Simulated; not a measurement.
# ZrGe: the cost of one run

Program: an electronic-structure code. Level of theory: DFT PBE, scalar-relativistic, plane waves, PAW. These are calculated values, not measurements.

## (1) The system as given

Symmetry: Fd-3m, No. 227, cubic system. The conventional cell has a = 6.648 Å, b = 6.648 Å, c = 6.648 Å, α = 90.00°, β = 90.00°, γ = 90.00°. Zr (site symmetry -43m) is surrounded by 4 Zr at 2.88 Å and 4 Ge at 2.88 Å. Around Ge (site symmetry -43m) lie 4 Zr at 2.88 Å and 4 Ge at 2.88 Å.

Structure file:

```xyz
4
Lattice="0.0000 3.3239 3.3239 3.3239 0.0000 3.3239 3.3239 3.3239 0.0000" Properties=species:S:1:pos:R:3 pbc="T T T"
Zr    3.3239    3.3239    3.3239
Zr    4.9859    4.9859    4.9859
Ge    0.0000    0.0000    0.0000
Ge    1.6620    1.6620    1.6620
```

The cell is invented: random cell by space group and Wyckoff sites (Fd-3m, No. 227). Lengths come from tabulated atomic sizes and are only a guess.

## (2) Probe: one point on a coarse mesh

input.yaml reads:

```yaml
crystal:
  lattice:
    - [0.0, 3.32391023, 3.32391023]
    - [3.32391023, 0.0, 3.32391023]
    - [3.32391023, 3.32391023, 0.0]
  atoms:
    - { symbol: Zr, position: [0.5, 0.5, 0.5] }
    - { symbol: Zr, position: [0.75, 0.75, 0.75] }
    - { symbol: Ge, position: [0.0, 0.0, 0.0] }
    - { symbol: Ge, position: [0.25, 0.25, 0.25] }
basis:
  ecutwfc: 420
kpoints:
  mp_grid: { grid: [4, 4, 4] }
hamiltonian:
  xc: pbe
scf:
  occupations: { method: gaussian, width: 0.1 }
  lower_state_search: "off"
output:
  forces: true
  stress: true
  eigenvalues: true
```

Command:

```console
> dft run input.yaml --threads 1 --pin off --max-ram 2560MiB --backend cpu --events-out ev --progress --plain --runs-dir out
```

Q: Estimate wall time and peak memory on 1 thread of Intel Xeon at 2.70GHz, shared host.

About 2.6 s, with a peak of 0.35 GiB.
